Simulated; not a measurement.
The calculation used DFT PBE, scalar-relativistic, plane waves, PAW. All cells share a 420 eV cutoff and Γ-centred k meshes spaced at most about 0.3 Å⁻¹ (about 0.25 or finer for metals, 2π included). Collinear spin in cells that started with moments and kept them past the coarse steps, no spin elsewhere.

Temperature and zero-point effects are left out. All come from trial cells, and lower structures may exist.

**Question.** Order these relaxed structures of Al₃CrN₄ by energy, lowest first, with the energy over the lowest of them.
A.

```cif
data_structure
_symmetry_space_group_name_H-M 'P-43m'
_symmetry_Int_Tables_number 215
_cell_length_a 4.4362
_cell_length_b 4.4362
_cell_length_c 4.4362
_cell_angle_alpha 90.000
_cell_angle_beta 90.000
_cell_angle_gamma 90.000
_cell_volume 87.30
loop_
_atom_site_label
_atom_site_type_symbol
_atom_site_symmetry_multiplicity
_atom_site_Wyckoff_symbol
_atom_site_fract_x
_atom_site_fract_y
_atom_site_fract_z
_atom_site_occupancy
Al1 Al 3 c 0.00000 0.50000 0.50000 1
Cr1 Cr 1 a 0.00000 0.00000 0.00000 1
N1 N 4 e 0.25430 0.25430 0.74570 1
```

B.

```cif
data_structure
_symmetry_space_group_name_H-M 'I4/mmm'
_symmetry_Int_Tables_number 139
_cell_length_a 4.1101
_cell_length_b 4.1101
_cell_length_c 8.1821
_cell_angle_alpha 90.000
_cell_angle_beta 90.000
_cell_angle_gamma 90.000
_cell_volume 138.22
loop_
_atom_site_label
_atom_site_type_symbol
_atom_site_symmetry_multiplicity
_atom_site_Wyckoff_symbol
_atom_site_fract_x
_atom_site_fract_y
_atom_site_fract_z
_atom_site_occupancy
Al1 Al 4 d 0.50000 0.00000 0.25000 1
Al2 Al 2 b 0.50000 0.50000 0.00000 1
Cr1 Cr 2 a 0.00000 0.00000 0.00000 1
N1 N 4 c 0.50000 0.00000 0.00000 1
N2 N 4 e 0.50000 0.50000 0.24601 1
```

**Answer.** B (0 meV/atom), A (17 meV/atom). Forms: B Al and Cr ordered on rock salt sites, I4/mmm, moments up to 2.3 μB; A Al and Cr ordered on zinc blende sites, P-43m, moments up to 2.2 μB. Counting N atoms around Al and Cr (those within 1.25 times the shortest such distance or 1.15 times the sum of covalent radii, 1.27 where that leaves under three): B has Al 6, Cr 6; A has Al 4, Cr 4.

Another magnetic order may lie lower. Cells relaxed within their symmetry can be saddle points. Some structure types and database cells were kept out of the candidates from the start, so a known form may be missing.

Time and hardware: of two of the runs behind this (PBE cell relaxation; inputs of 8 atoms), the shorter took 84 s of wall time and the longer 2.4 min, on one thread of Intel Xeon Platinum 8259CL (Skylake/Cascade Lake). Launch command: `dft run input.yaml --threads 1 --pin off --max-ram 2560MiB --backend cpu --events-out ev --progress --plain --runs-dir out`. The hosts were shared with other jobs. The program was a development build.
